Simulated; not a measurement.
The cell of MnCoC6N6 is invented: cyanide-bridged rock-salt net of two metals, 0 guest cations a cell (Fm-3m, No. 225). Its size is a rough estimate.

```
Mn Co C N
1.0
     0.00000    5.11700    5.11700
     5.11700    0.00000    5.11700
     5.11700    5.11700    0.00000
Mn Co C N
1 1 6 6
Direct
  0.50000 0.50000 0.50000
  0.00000 0.00000 0.00000
  0.81268 0.18732 0.18732
  0.18732 0.81268 0.18732
  0.18732 0.18732 0.81268
  0.18732 0.81268 0.81268
  0.81268 0.18732 0.81268
  0.81268 0.81268 0.18732
  0.69836 0.30164 0.30164
  0.30164 0.69836 0.30164
  0.30164 0.30164 0.69836
  0.30164 0.69836 0.69836
  0.69836 0.30164 0.69836
  0.69836 0.69836 0.30164
```

All numbers below come from an electronic-structure code, DFT PBE, scalar-relativistic, plane waves, PAW. Cutoff 420 eV, Gaussian smearing, Γ-centred meshes. Cell and atoms relax first on a coarse mesh and then on a finer one. In between, the cell is made exact in the group found at 0.06 Å. In metals the finer mesh still leaves noise of several meV/atom or more. The steps can't lower the symmetry of their start, moments included. Collinear spin, starting moments 4 -3 0 0 0 0 0 0 0 0 0 0 0 0 μB in the order of the atoms.

A guess keeps its type if space group and coordination stay and the shape of the cell changes little (axis ratios within about 15 %, angles within 6°); the volume may change.

Q: Does this structure survive the relaxation?

A: It keeps its type. The symmetry stays Fm-3m (No. 225). The volume per atom shrinks by 2.6 %, from 19.1 to 18.6 Å³. The shortest distance stays 1.17 Å (C–N). Counting neighbours within 15 % of an atom's shortest distance, the start has C 1, Co 6, Mn 6, N 1 and the end C 1, Co 6, Mn 6, N 1.

Energies over the elements count from the elements' standard structures at the same level (N₂ as a molecule), with no fitted energy shifts.

Q: At what energy does it end?

A: +0.29 eV/atom. The separate elements lie lower, so it is unstable against them.

The last run used collinear spin, a 6×6×6 mesh for its 14-atom cell and Gaussian smearing of 0.10 eV. In such compounds of Co and Mn a zero gap at this level may well be an artefact, since no Hubbard U is applied. The reference form of C is held partly by dispersion forces, which this level lacks. The magnetic state reached may not be the lowest. A structure relaxed within its symmetry needn't be a true minimum.

Wall time of the runs with 14 atoms in the input, where recorded: PBE single point, 16 s; PBE cell relaxation (2 runs), 52 to 60 s each. They ran on one thread of Intel Xeon 6975P-C (Granite Rapids). Launch command: `dft run input.yaml --threads 1 --pin off --max-ram 2560MiB --backend cpu --events-out ev --progress --plain --runs-dir out`. Each time covers all that its run computed. The hosts were shared, and the program was a development build.
